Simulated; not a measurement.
# YSn3 (AuCu3 type): other levels of theory at one geometry

An exercise on one series of results from a longer session: the logs are not shown, and one member is left open.

Computed with an electronic-structure code (DFT at several levels, plane waves, PAW, unless a step's input says otherwise).

1 further run of the same task is left out (it didn't finish).

## The starting structure

Symmetry: Pm-3m, No. 221, cubic system. Conventional cell: a = 4.725 Å, b = 4.725 Å, c = 4.725 Å, α = 90.00°, β = 90.00°, γ = 90.00°. Y (site symmetry m-3m) has 12 Sn at 3.34 Å as nearest neighbours. Around Sn (site symmetry 4/mmm) lie 4 Y at 3.34 Å and 8 Sn at 3.34 Å.

Coordinates:

```xyz
4
Lattice="4.7253 0.0000 0.0000 0.0000 4.7253 0.0000 0.0000 0.0000 4.7253" Properties=species:S:1:pos:R:3 pbc="T T T"
Y     0.0000    0.0000    0.0000
Sn    0.0000    2.3627    2.3627
Sn    2.3627    2.3627    0.0000
Sn    2.3627    0.0000    2.3627
```

This cell comes from an earlier session at PBE: 26.378 Å³/atom at -0.01 GPa, on a 8×8×8 mesh, a metal on this mesh.

Levels to run: PBE+SOC; r²SCAN; PBEsol; LDA; HSE06. Hardware: 2 threads of Arm Neoverse V1, shared host.

The first run:

input.yaml reads:

```yaml
crystal:
  lattice:
    - [4.7253326741, 0.0, 0.0]
    - [0.0, 4.7253326741, 0.0]
    - [0.0, 0.0, 4.7253326741]
  atoms:
    - { symbol: "Y", position: [0.0, 0.0, 0.0] }
    - { symbol: Sn, position: [0.0, 0.5, 0.5] }
    - { symbol: Sn, position: [0.5, 0.5, 0.0] }
    - { symbol: Sn, position: [0.5, 0.0, 0.5] }
basis:
  ecutwfc: 420
  ecutrho_ratio: 4
kpoints:
  mp_grid: { grid: [8, 8, 8] }
hamiltonian:
  xc: pbe
scf:
  occupations: { method: gaussian, width: 0.05 }
output:
  forces: true
  stress: true
  eigenvalues: true
  populations: true
  dos: { projected: true, de: 0.02 }
  write_density: true
  write_potential: true
  elf: true
  volumetric_format: npy
magnetization:
  noncollinear: true
  spin_orbit: true
```

Started as:

```sh
$ dft run input.yaml --threads 2 --pin off --max-ram 2662MiB --backend cpu --events-out ev --progress --plain --runs-dir out
```

Steps of the session up to this table: PBE+SOC; r²SCAN; PBEsol; LDA; HSE06.

One table of the session follows, with a row left open; its other results are not shown here.

```
  level  pressure (GPa)
    PBE             0.0
    LDA               ?
 PBEsol            -2.9
PBE+SOC             0.0
 r²SCAN            -1.1
  HSE06            -1.3
```

Q: Estimate the row for LDA from the others.

As computed: pressure (GPa): -4.7. In the column «pressure (GPa)» it is the lowest.

The pressure runs from -4.7 GPa (LDA) to 0.0 GPa (PBE); a negative pressure means that level wants a smaller cell, a positive one a larger cell. Total energies of different levels have different zeros and can't be compared.

Caveats from the session: Warnings in the runs' records: filled band counts differ across k points, stress scf threshold loose, stress exchange threshold loose.

Wall times with 4 atoms in the input: PBEsol single point, 3.9 s; LDA single point, 4.3 s; r2SCAN single point, 12 s; PBE single point, 27 s; PBE single point with spin-orbit coupling, 36 s; HSE06 single point, 2 min. They ran on 2 threads of Arm Neoverse V1. The times give a sense of scale, and aren't a controlled comparison. The machines were shared, so the times are rough. The program was a development build.
